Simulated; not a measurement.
# Zincblende BN, cell of 2 atoms

Aim: the perfect cell at several levels of theory (PBEsol, HSE06 and r²SCAN), as the reference that defects and stacks are counted from.

Program: an electronic-structure code, PAW, plane waves. These are calculated values, not measurements.

## Step 1: The starting cell

2 atoms (1 B, 1 N); a = 2.550 Å, b = 2.550 Å, c = 2.550 Å, α = 60.00°, β = 60.00°, γ = 60.00°.

The runs, in order: (2) PBEsol single point at a 11×11×11 mesh, on 7 threads; (3) HSE06 single point at a 11×11×11 mesh, on 7 threads; (4) r²SCAN single point at a 11×11×11 mesh, on 7 threads.

## Step 2: PBEsol on the given atoms

File in.yaml:

```yaml
crystal:
  lattice:
    - [0.000000, 1.802898, 1.802898]
    - [1.802898, 0.000000, 1.802898]
    - [1.802898, 1.802898, 0.000000]
  atoms:
    - { symbol: B, position: [0.000000, 0.000000, 0.000000] }
    - { symbol: N, position: [0.250000, 0.250000, 0.250000] }
kpoints:
  mp_grid: { grid: [11, 11, 11] }
  band_path: { path: [VBM, CBM], npoints: 2 }
hamiltonian:
  xc: pbesol
scf:
  occupations: { method: fermi_dirac, width: 0.01 }
output:
  forces: true
  eigenvalues: true
  stress: true
  populations: true
```

## Step 3: HSE06 single point

Changes to in.yaml since step 2:

```diff
@@ -12,3 +12,3 @@
 hamiltonian:
-  xc: pbesol
+  xc: hse06
 scf:
@@ -18,3 +18,2 @@
   eigenvalues: true
-  stress: true
   populations: true
```

## Step 4: r²SCAN on the same atoms

Changes to in.yaml since step 3:

```diff
@@ -12,3 +12,3 @@
 hamiltonian:
-  xc: hse06
+  xc: r2scan
 scf:
```

**Question.** What will these runs give? Wanted: for each run, top filled to lowest empty; gap over the zone; energy; pressure.

**Answer**, as computed:

```
 level                   time  top filled to lowest empty (eV)  gap over the zone (eV)  energy (eV/atom)  pressure (GPa)
PBEsol  0.5 s (7 CPU threads)                             4.40                    4.30         -266.9182           -0.04
 HSE06  2 min (7 CPU threads)                             5.91                    5.80         -271.2271               -
r²SCAN  0.9 s (7 CPU threads)                             5.12                    5.01         -272.0032               -
```

**Reading.** At the same k points, PBEsol gives a spacing 1.51 eV smaller and r²SCAN gives a spacing 0.80 eV smaller than the 5.91 eV of HSE06. A measured gap of BN is 6.4 eV (indirect; 300 K; a printed reference work, monograph); the PBEsol 4.30 eV misses it by -32.8 %. Other levels miss it by -9 % (HSE06), -22 % (r²SCAN). The calculated gaps hold no lattice vibrations or excitons.

**Sources of the measured values.**

A printed reference work, monograph reports, for a bulk crystal of BN at 300 K: band gap 6.4 eV (indirect).

Wall time of the runs with 2 atoms in the input: PBEsol single point, 0.5 s; r2SCAN single point, 0.9 s; HSE06 single point, 2 min. They ran on 7 threads (processor not recorded). This isn't a like-for-like benchmark. The program was a development build.
